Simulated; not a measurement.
# Mg/GaN/Zr: conductance against the thickness of the layer, part 3 of 5

How fast does the current through Mg/GaN/Zr fall with each added layer? The lower electrode is Mg hcp(0001), the upper one Zr hcp(0001); the barrier is GaN wurtzite(0001) (whole bilayers). In the first transport cell, after relaxation, the nearest pair of electrode and barrier is Mg–N at 2.42 Å, at a slant, at the lower face and Zr–Ga at 3.00 Å, at a slant, at the upper one. All share a net of side 3.205 Å, which strains the lower electrode by +0.5 %, the upper one by -0.8 % and the barrier by -0.5 %, against typed lattice constants near PBE's. The first steps treat the bulk electrodes alone.

PBE DFT, plane waves, PAW files (the session's first sound run).

So far. Step 4 (Relaxing the interfaces): The largest force component on a free atom ends at 0.014 eV/Å. At one or more of this run's solves the program warned of density in the dipole ramp over its bound, where dipole, forces and levels can be off.

## Step 5: Transmission over a wide range of energy

This step: PBE DFT, plane waves, PAW files; ballistic transmission by layer matching between semi-infinite leads.

System of this step: Mg/GaN/Zr. The cell holds 30 atoms: 11 Mg, 4 N, 4 Ga and 11 Zr. Its edges and angles: a = 3.205 Å, b = 3.205 Å, c = 78.408 Å, α = 90.0°, β = 90.0°, γ = 120.0°. Regions: left electrode, 11 atoms (11 Mg); barrier, 8 atoms (4 N and 4 Ga); right electrode, 11 atoms (11 Zr). Vacuum lies along c.

The relaxed core is set between ideal electrode layers (this cell holds 8 atomic planes between the electrodes; where that differs from the relaxed slab, whole periods were copied in or cut out without a new relaxation), which the solver continues as semi-infinite leads. A wide energy window on a coarse mesh (12×12) shows where the Fermi level lies against the barrier's bands; the projected density of states shows how far the metals' states reach in.

input.yaml reads:

```yaml
crystal:
  lattice:
    - [3.205, 0.0, 0.0]
    - [-1.6025, 2.7756114191, 0.0]
    - [0.0, 0.0, 78.408205953]
  atoms:
    - { symbol: Mg, position: [0.33333333, 0.66666667, 0.0892763699] }
    - { symbol: Mg, position: [0.0, 0.0, 0.1221798535] }
    - { symbol: Mg, position: [0.33333333, 0.66666667, 0.1550833371] }
    - { symbol: Mg, position: [0.0, 0.0, 0.1879868207] }
    - { symbol: Mg, position: [0.33333333, 0.66666667, 0.2208903043] }
    - { symbol: Mg, position: [0.0, 0.0, 0.2537937879] }
    - { symbol: Mg, position: [0.33333333, 0.66666667, 0.2866972715] }
    - { symbol: Mg, position: [0.0, 0.0, 0.3196007551] }
    - { symbol: Mg, position: [0.33333333, 0.66666667, 0.3525042387] }
    - { symbol: Mg, position: [0.0, 0.0, 0.3854077223] }
    - { symbol: Mg, position: [0.33333333, 0.66666667, 0.417221359] }
    - { symbol: "N", position: [0.66666667, 0.33333333, 0.437168533] }
    - { symbol: Ga, position: [0.0, 0.0, 0.4474579113] }
    - { symbol: "N", position: [0.0, 0.0, 0.4721607553] }
    - { symbol: Ga, position: [0.66666667, 0.33333333, 0.4810222345] }
    - { symbol: "N", position: [0.66666667, 0.33333333, 0.5057631046] }
    - { symbol: Ga, position: [0.0, 0.0, 0.5146464401] }
    - { symbol: "N", position: [0.0, 0.0, 0.5393709416] }
    - { symbol: Ga, position: [0.66666667, 0.33333333, 0.5488967586] }
    - { symbol: Zr, position: [0.0, 0.0, 0.5790867626] }
    - { symbol: Zr, position: [0.66666667, 0.33333333, 0.6116317528] }
    - { symbol: Zr, position: [0.0, 0.0, 0.6448641836] }
    - { symbol: Zr, position: [0.66666667, 0.33333333, 0.6780966144] }
    - { symbol: Zr, position: [0.0, 0.0, 0.7113290452] }
    - { symbol: Zr, position: [0.66666667, 0.33333333, 0.744561476] }
    - { symbol: Zr, position: [0.0, 0.0, 0.7777939068] }
    - { symbol: Zr, position: [0.66666667, 0.33333333, 0.8110263376] }
    - { symbol: Zr, position: [0.0, 0.0, 0.8442587684] }
    - { symbol: Zr, position: [0.66666667, 0.33333333, 0.8774911993] }
    - { symbol: Zr, position: [0.0, 0.0, 0.9107236301] }
kpoints:
  mp_grid: { grid: [12, 12, 1] }
scf:
  occupations: { method: fermi_dirac, width: 0.1 }
  max_iter: 150
hamiltonian:
  xc: pbe
output:
  transmission:
    kmesh: [12, 12]
    e_range: [-2.5, 2.5]
    de: 0.1
    leads: [[4, 6], [24, 26]]
  dos: { projected: true, e_range: [-6, 5], de: 0.05 }
  write_potential: true
  write_density: true
  volumetric_format: npy
  elf: true
```

On the command line:

```console
> dft run input.yaml --threads 4 --pin off --max-ram 10240MiB --backend cpu --events-out ev --progress --plain --runs-dir out
```

Numbers of over 12 decimals in the logs are rounded to 6 here.

What it wrote:

```text
[...]
Crystal: 30 atoms, lattice volume = 697.506 Å³
Basis set: ecut = 420 eV, 13835 PW (Γ)
Bands: 189, of which v1, the nominal top of the filled ones, is band 157 counted from 1 (156 counted from 0)
Symmetry: 6 space group operations
[...]
k-points: 19 of 144 (time reversal used)
[...]
SCF iter   1: F=—  HF=-83854.706678 eV  |F-HF|=—  |Δ(HF+E_count)|=         —  Δρ=6.52e-3  dr2=2.42e2  ethr=1.77e-3  ⟨swp⟩=11.5  Hψ=18712  notcnv=0  defer=1
[...]
SCF iter  11: F=-83854.342201 eV  HF=-83854.342201 eV  |F-HF|=1.57e-8  |Δ(HF+E_count)|=   2.53e-8  Δρ=9.78e-7  dr2=3.23e-8  ethr=3.18e-11  ⟨swp⟩=3.0  Hψ=5795  notcnv=0
SCF 1 converged in 11 iterations: F = -83854.342201 eV  dr2 = 3.23e-8
[...]
transmission: 137 of 1368 steps passed
transmission: 274 of 1368 steps passed
[...]
transmission: 1368 of 1368 steps passed
WARN: The output density's exchange-correlation potential varies sharply where the density is thin. Do not read a vacuum level from v_tot or v_xc, or from such a field of the output density. On a cell that repeats whose density bears no net charge and no dipole along the vacuum's axis use v_es (v_loc + v_h of the components); under efield.dipole_correction with no amplitude use v_es + v_field, which holds any externa [...]
SCF converged after 11 iterations
Free energy (F): -83854.342201 eV
[...]
Internal energy: -83853.729101 eV  (E = F + TS)
E sigma→0 (E₀):  -83854.035651 eV
Entropy (-TS):   -0.613100 eV (-20.437 meV/atom)
Fermi energy:    8.130695 eV
[...]
--- Band table (eV; the first three rows and the last of 19) ---
  k-point 0: bands = [... 153 lower, 8.4681, 8.6145, 8.7180, 8.8692, 8.9119, 8.9235, 8.9303, 8.9303, ... 28 higher]
  k-point 1: bands = [... 153 lower, 8.4357, 8.5003, 8.5284, 8.5824, 8.6059, 8.6668, 8.7300, 8.7670, ... 28 higher]
  k-point 2: bands = [... 153 lower, 8.0404, 8.0863, 8.0970, 8.1237, 8.2428, 8.3251, 8.4534, 8.5193, ... 28 higher]
  k-point 18: bands = [... 153 lower, 7.8683, 7.8907, 8.0192, 8.0889, 8.1123, 8.1460, 8.1611, 8.1799, ... 28 higher]
--- Transmission ---
  basis      : 85 plane waves across, 72 finite elements along
  points     : 19, standing for a mesh of 12 x 12
  energies   : 51 from -2.500000 to 2.500000 eV about the Fermi level, 0.100000 eV apart; the leads are filled to 0.000000 eV, and channels, transmission and decay are at 0.000000 eV
  crystal 0  : Mg2, at the sites [4, 6], period 5.1598 Å, over 25.80 Å; its Hamiltonian steps by up to 25.8 meV: too much for a lead, lay more layers or, if its atoms are ordered, name the step of that order
    offset         : up to 0.0000 Å between an atom of the period and one for which it stands
    channels       : 7.986111e-1 a spin
    conductance    : none, the energies end too early or step too widely for 300 K: set another output.transmission.e_range or a lower de, or, where they end at an eighth of basis.ecutwfc, a higher one
    slowest decay  : 0.0041 /Å at (0.2500, 0.0000)
  crystal 1  : Zr2, at the sites [24, 26], period 5.2114 Å, over 26.06 Å; its Hamiltonian steps by up to 25.0 meV
[...]
channels       : 5.972222e-1 a spin
[...]
slowest decay  : 0.0299 /Å at (0.3333, 0.1667)
  junction   : crystal 0 to crystal 1, 19.31 to 55.17 Å
    transmission   : 9.886547e-3 a spin
[...]
```

Wall time 7.8 min (4 threads of Arm Neoverse N1, shared host); peak memory 4.3 GiB.

This step gave:

```yaml
free_energy: -83854.3422 eV
fermi_energy: 8.131 eV
level_to_which_the_leads_are_filled: 0 eV from the Fermi level
transmission_at_the_fermi_level_a_spin_zone_mean: 0.009887
channels_of_the_lower_lead: 0.7986
channels_of_the_upper_lead: 0.5972
potential_step_in_the_lower_lead: 25.8 meV
potential_step_in_the_upper_lead: 25 meV
```

One spin. Transmission, zone mean against energy, zero at the Fermi level:

energy (eV), transmission, zone mean and a bar:
```
    -2.50      0.052 #######
    -2.30      0.006 #
    -2.20      0.005 #
    -2.00      0.002 
    -1.80      0.003 
    -1.60      0.003 
    -1.50      0.004 
    -1.30      0.004 
    -1.10      0.001 
    -0.90      0.001 
    -0.80      0.001 
    -0.60      0.009 #
    -0.40      0.003 
    -0.30      0.003 
    -0.10      0.008 #
     0.00      0.010 #
     0.10      0.010 #
     0.30      0.011 #
     0.40      0.013 ##
     0.60      0.013 ##
     0.80      0.017 ##
     0.90      0.019 ###
     1.10      0.026 ####
     1.30      0.019 ###
     1.50      0.022 ###
     1.60      0.030 ####
     1.80      0.034 #####
     2.00      0.059 ########
     2.20      0.158 #######################
     2.30      0.179 ##########################
     2.50      0.206 ##############################
```

One spin. The open channels, zone mean by energy, zero at the Fermi level:

```tsv
energy (eV)	lower lead	upper lead
-2.50	0.840	1.06
-2.30	0.840	0.958
-2.20	0.840	0.708
-2.00	0.965	0.785
-1.80	0.965	0.743
-1.60	1.04	0.493
-1.50	1.04	0.743
-1.30	1	0.896
-1.10	1.01	0.993
-0.90	1.01	1.44
-0.80	0.840	1.44
-0.60	0.799	1.35
-0.40	0.840	0.646
-0.30	0.840	0.562
-0.10	0.965	0.646
0.00	0.799	0.597
0.10	0.924	1
0.30	0.896	1.31
0.40	0.812	1.10
0.60	1.23	1.68
0.80	1.35	1.33
0.90	1.35	1.24
1.10	1.23	1.18
1.30	1.27	1.01
1.50	1.23	1.45
1.60	1.26	1.19
1.80	1.30	1.12
2.00	1.34	1.03
2.20	1.42	0.993
2.30	1.59	1.16
2.50	1.55	1.13
```

Transmission over k1 and k2. At 0.0000 eV from the Fermi level.

Ten even steps from '0' (0.000) to '9' (0.172):
```
000000000000
000000000000
000000000000
000001000000
000019910000
000009990000
000001991000
000000010000
000000000000
000000000000
000000000000
000000000000
```
Columns: k1 (b1) from -0.5 to 0.417; rows upwards: k2 (b2) from -0.5 to 0.417.

Open channels of the lower lead over k1 and k2. At 0.0000 eV from the Fermi level.

Ten even steps from '_' (0.00) to '@' (3.00):
```
**__--------__****____**
__----______----____@@__
----____----____----____
__--__----------__--__**
**--__------------__--**
**__--__----------__--__
****--__------------__--
__**__--__----------__--
--____----____----____--
____@@____----______----
****____****__--------__
****__--__******__--__**
```
Columns: k1 (b1) from -0.5 to 0.417; rows upwards: k2 (b2) from -0.5 to 0.417.

Open channels of the upper lead over k1 and k2. At 0.0000 eV from the Fermi level.

Ten even steps from '_' (0.00) to '@' (2.00):
```
________________@@@@@@@@
__________________@@__@@
@@________________@@@@@@
________@@@@@@________@@
________@@@@@@@@________
________@@@@@@@@@@______
__________@@@@@@@@______
__@@________@@@@@@______
@@@@@@@@________________
__@@__@@________________
__@@@@@@@@______________
______@@__________@@____
```
Columns: k1 (b1) from -0.5 to 0.417; rows upwards: k2 (b2) from -0.5 to 0.417.

Projected DOS an atom over height of the atomic layer and energy from the Fermi level. Layers: Mg Mg Mg Mg Mg Mg Mg Mg Mg Mg Mg N Ga N Ga N Ga N Ga Zr Zr Zr Zr Zr Zr Zr Zr Zr Zr Zr; projections on atoms miss part of the total, and the computed bands can run out at the top of the range; a column is the mean of 2 neighbouring layers, the last of those left over.

Ten even steps from '_' (0.00 states/eV) to '@' (1.85 states/eV), each cell a mean:
```
____________..____==**++++++**
__________________--##%%%%%%**
__________________==%%@@@@@@%%
__________________==%%%%%%%%@@
__________________--##@@@@@@@@
__________________::========%%
__________________==**++++++**
..________________==%%%%%%%%%%
..________________--********##
..........______..++**++++++==
..........______::--********##
..........____..::==**####****
..............::--::**++++++++
..........::::::::..--======::
..........::--==--......::....
..........----==--............
..........++==--::..__________
..........--::::::____________
..........::::::::____________
__........::::::..____________
__________......______________
__________::--::..____________
```
Columns: height of the atomic layer (Å) from 8.29 to 70.1 (not evenly spaced); rows upwards: energy from the Fermi level (eV) from -6 to 1.95.

Electrostatic potential energy in the ca plane at fractional y = 0.000, with atoms of Mg and Ga and N and Zr within 0.2 Å of it. With pseudopotentials it is smooth inside the atoms' cores, unlike the true potential.

Ten even steps from '0' (-43 eV) to '9' (10 eV), each cell a mean:
```
16999999999720058999999975555772028999965555
68999999999875689999999987556898689999986567
99999988999998999999889999889999988899999889
99999888999999999998889999999999987899999999
99999888999999999998889999999999987899999999
89999999999987889999999998778999989999998778
37999999999842379999999986555785359999975556
05899999999710048999999975555661017999865555
```
Columns run along c (16.0 Å, from fractional 0.33 to 0.53 of the cell; values clipped at the 3rd and 97th percentile), rows up along a (3.2 Å). Atoms in or near the plane, at fractional coordinates: Mg at (0.39, 0.00), Ga at (0.45, 0.00), N at (0.47, 0.00), Ga at (0.51, 0.00).

Valence density in the ca plane at fractional y = 0.000, with atoms of Mg and Ga and N and Zr within 0.2 Å of it. It is the smooth field of the valence electrons, not physical close to the nuclei.

Values in e/Å³, 5 rows by 16 columns, each cell a mean:
```
 1  1  0  1  8  1  2  0  1  3  1  0  0  1  3  1
 0  0  0  0  0  0  0  0  0  1  0  0  0  0  1  0
 0  0  0  0  0  0  0  0  0  0  0  0  0  0  0  0
 0  1  0  0  1  0  1  0  0  1  0  0  0  0  1  0
 2  2  0  1 16  1  3  0  1  4  1  0  0  1  4  1
```
Columns run along c (16.0 Å, from fractional 0.46 to 0.67 of the cell), rows up along a (3.2 Å). Atoms in or near the plane, at fractional coordinates: N at (0.47, 0.00), Ga at (0.51, 0.00), N at (0.54, 0.00), Zr at (0.58, 0.00), Zr at (0.64, 0.00).

ELF in the ca plane at fractional y = 0.000, with atoms of Mg and Ga and N and Zr within 0.2 Å of it. It is the smooth field of the valence electrons, not physical close to the nuclei.

Ten even steps from '0' (0.04) to '9' (0.81), each cell a mean:
```
77877761143413998411120001596597200110003895
76555664012115885212222112489985101222122689
53101466421247741003565321135532113564311245
41000256665566510004777520001122124677410011
52000366644466620004676421012222124676410022
65323565200026762112443221257863112443222478
77767762034304997311221012499997200121012798
78887761242413998521120001594288300110103882
```
Columns run along c (16.0 Å, from fractional 0.34 to 0.54 of the cell), rows up along a (3.2 Å). Atoms in or near the plane, at fractional coordinates: Mg at (0.39, 0.00), Ga at (0.45, 0.00), N at (0.47, 0.00), Ga at (0.51, 0.00), N at (0.54, 0.00).

At the Fermi level the transmission is 0.0099, as a zone mean for one spin on this coarse mesh. At the Fermi level the layers of this cell's barrier hold from 0.0076 to 0.072 states an eV and atom. In the worse lead the potential repeats within 25.8 meV, which the program flags as too much for a lead, so G carries that doubt.

(Part 3 of 5 ends here.)

[Logs are printed without paths, hosts, clocks, repeated set-up lines and the standing remarks that a program may print on its own settings, such as how far it seeks lower states.]

[Hosts, paths, dates, database ids (printed as entryN), source tags and the programs' standing remarks are cut or masked in the printed files.]
